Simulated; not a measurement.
## Calculated with an electronic-structure code: GeBr2, settings compared

The command:

```bash
dft run input.yaml --threads 1 --pin off --max-ram 2560MiB --backend cpu --events-out ev --progress --plain --runs-dir out
```

Input:

```yaml
crystal:
  lattice:
    - [1.877041, 3.251126, 0.0]
    - [-1.877041, 3.251126, 0.0]
    - [0.0, 0.0, 6.081068]
  atoms:
    - { symbol: Ge, position: [0.0, 0.0, 0.0] }
    - { symbol: Br, position: [0.3333, 0.3334, 0.25] }
    - { symbol: Br, position: [0.3334, 0.3333, 0.75] }
  symmetry: { tolerance: 0.0003 }
kpoints:
  mp_grid: { grid: [6, 6, 3], shift: [0, 0, 0] }
magnetization:
  spin_polarized: false
scf:
  occupations: { method: fermi_dirac, width: 0.0296 }
hamiltonian:
  pseudopotentials: { kind: paw }
  xc: pbe
basis:
  ecutwfc: 420
output:
  forces: true
  stress: true
  eigenvalues: true
```

Origin of the cell: a known structure type with other elements, at an estimated volume, so it need not be a known compound.

Output of this run (shortened):

```
SCF iter   1: F=—  HF=-9861.584877 eV  Δρ=1.36e-3  dr2=1.05e-3
SCF iter   2: F=—  HF=-9861.584832 eV  Δρ=7.89e-4  dr2=3.04e-4
SCF iter   3: F=—  HF=-9861.585428 eV  Δρ=1.83e-4  dr2=2.13e-5
SCF iter   4: F=—  HF=-9861.585443 eV  Δρ=7.36e-5  dr2=4.74e-6
SCF iter   5: F=—  HF=-9861.585451 eV  Δρ=2.84e-5  dr2=9.15e-7
SCF iter   6: F=—  HF=-9861.585452 eV  Δρ=1.07e-5  dr2=1.11e-7
SCF iter   7: F=-9861.585452 eV  HF=-9861.585452 eV  Δρ=1.92e-6  dr2=4.22e-9
SCF 1 converged in 7 iterations: F = -9861.585452 eV  dr2 = 4.22e-9
SCF converged after 7 iterations
Free energy (F): -9861.585452 eV
Harris-Foulkes:  -9861.585452 eV  (|F-HF|=9.27e-9)
Internal energy: -9861.585452 eV  (E = F + TS)
E sigma→0 (E₀):  -9861.585452 eV
Fermi energy:    7.076704 eV
--- Per-component energies (eV) ---
  E_band       = -183.993501
  E_kinetic    = 383.582327
  E_local      = -3367.512785  (includes V_loc(G=0)·N_el)
  E_nonlocal   = 554.482167
  E_hartree    = 1421.139598
  E_xc         = -607.091094
  E_vxc        = -274.757252  (∫ρ·V_xc dr)
  E_paw        = -6505.778958  (= ΣΔE_a)
  E_vpaw       = -322.067238  (= ΣTr[D̂ρ^β])
  E_aug_tail   = 0.000259  (compensation charges beyond the density's cutoff)
  E_ewald      = -1740.406966
  E_smearing   = -0.000000  (= −TS)
  Σ components = -9861.585452   (vs F -9861.585452, Δ=0.00e0)
--- Forces (eV/Å), atoms counted from 1 ---
  atom   1  Ge    -0.000000    -0.000000    -0.000000
  atom   2  Br     0.000000     0.000000     1.722741
  atom   3  Br     0.000000     0.000000    -1.722741
  max |Σ_I F_I| component: 2.36e-16 eV/Å
--- Stress (GPa, compression-positive) ---
       11.090055       0.000000      -0.000000
        0.000000      11.090055      -0.000000
       -0.000000      -0.000000      26.977132
  P = ⅓ Tr σ = 16.3857 GPa (163.857 kbar)
```

The same input was run again with these changes:

1. `scf.n_extra_bands` default → 16
2. `scf.convergence.dr2_threshold` default → 1.0e-11; `basis.ecutrho_ratio` default → 6
3. `kpoints.mp_grid.shift` [0, 0, 0] → [0.5, 0.5, 0.5]; `scf.n_extra_bands` default → 16; `scf.occupations.width` 0.0296 → 0.01
4. `magnetization` { spin_polarized: false } → { spin_polarized: true, initial_magnetization: 40 }; `scf.max_iter` default → 100; typed moments: none

```csv
run,end,SCF iterations,P (GPa),max force component (eV/Å),moment (μB),ΔE(σ→0) (meV/atom)
base,converged,7,16.39,1.723,–,0
1,converged,6,16.39,1.723,–,0.00
2,converged,9,16.39,1.723,–,0.00
3,converged,6,16.23,1.764,–,-6.66
4,converged,15,16.39,1.723,0.00,0.00
```

Energies are compared only where functional, datasets, charge and starting cell are the same.

Run 3: the k mesh keeps only part of the crystal's symmetry.
Run 4: a starting moment was lost.

Time of the base run: 2.6 s on 1 thread of Arm Neoverse V1 (shared host), peak memory 0.3 GiB, from the program's own first density.
